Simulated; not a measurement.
Two free-standing sheets computed with an electronic-structure code: GeBr2 (1T monolayer, relaxed with r2SCAN, a = 4.026 Å); SrCl2 (2H monolayer, relaxed with r2SCAN, a = 4.187 Å). Levels count from the vacuum; they are Kohn-Sham or hybrid levels of free sheets, without interface dipoles, strain from stacking or quasiparticle shifts. All cells are non-magnetic, without nuclear motion, and some may be hypothetical.

| level | GeBr2 valence top (eV) | GeBr2 conduction bottom (eV) | SrCl2 valence top (eV) | SrCl2 conduction bottom (eV) |
| --- | --- | --- | --- | --- |
| PBE | -6.49 | -4.17 | -8.12 | -3.09 |
| r2SCAN | -6.74 | -4.08 | -8.50 | -3.05 |
| HSE06 | -7.09 | -3.96 | -9.09 | -2.79 |
| HSE06+SOC | -7.07 | -3.97 | -9.09 | -2.79 |
| PBE0 | -7.46 | -3.64 | -9.49 | -2.46 |

(1) Work out the band offsets of the pair with HSE06+SOC.

(2) Which type of alignment is that, and where do carriers collect?

(3) What is the lattice mismatch?

(4) Do the edges of SrCl2 straddle the water redox levels at pH 0, −4.44 and −5.67 eV?

Answers

(1) Valence offset: -7.07 − (-9.09) = 2.02 eV, with GeBr2 on top. Conduction offset: |-3.97 − (-2.79)| = 1.18 eV, with GeBr2 lower.

(2) Type I: both edges of GeBr2 lie inside the gap of SrCl2, so electrons and holes collect in GeBr2. All levels in the table give this type.

(3) (4.187 − 4.026)/4.026 = +4.0 %, so a stack forms a moiré pattern or strains both layers.

(4) The conduction bottom, -2.79 eV, lies 1.65 eV above H⁺/H₂, and the valence top, -9.09 eV, 3.42 eV below O₂/H₂O: yes, before overpotentials and solvation.

Only the levels marked +SOC include spin-orbit coupling.

Where an edge lies off the special points, it is a point of the mesh or the k point where a search put PBE's edge or least direct gap, reused for the other functionals, whose own edges may lie a little apart; PBE's own value is read along its path and can be a few hundredths of an eV high.

The meshes of the hybrids are coarse, so their gaps aren't converged to the digits shown.

For some runs the program warns that the potential is rough where the density is thin, which bears on empty states near the vacuum.

Timing: 14 timed runs behind this (inputs of 3 atoms) needed 5.3 to 79 s of wall time each (median 32 s), on 2 threads of AMD EPYC 7R13 (Zen 3), plus one NVIDIA H100 GPU for 10 of the runs. Among them: PBE band structure (2 runs), 5.3 to 11 s each on 2 threads; r2SCAN relaxation (2 runs), 17 to 35 s each on one NVIDIA H100 GPU, with 2 threads; PBE relaxation (2 runs), 16 to 57 s each on one NVIDIA H100 GPU, with 2 threads; HSE06 single point (2 runs), 31 to 79 s each on one NVIDIA H100 GPU, with 2 threads. The times give a sense of scale, and aren't a controlled comparison. The hosts were shared, and the program was a development build.
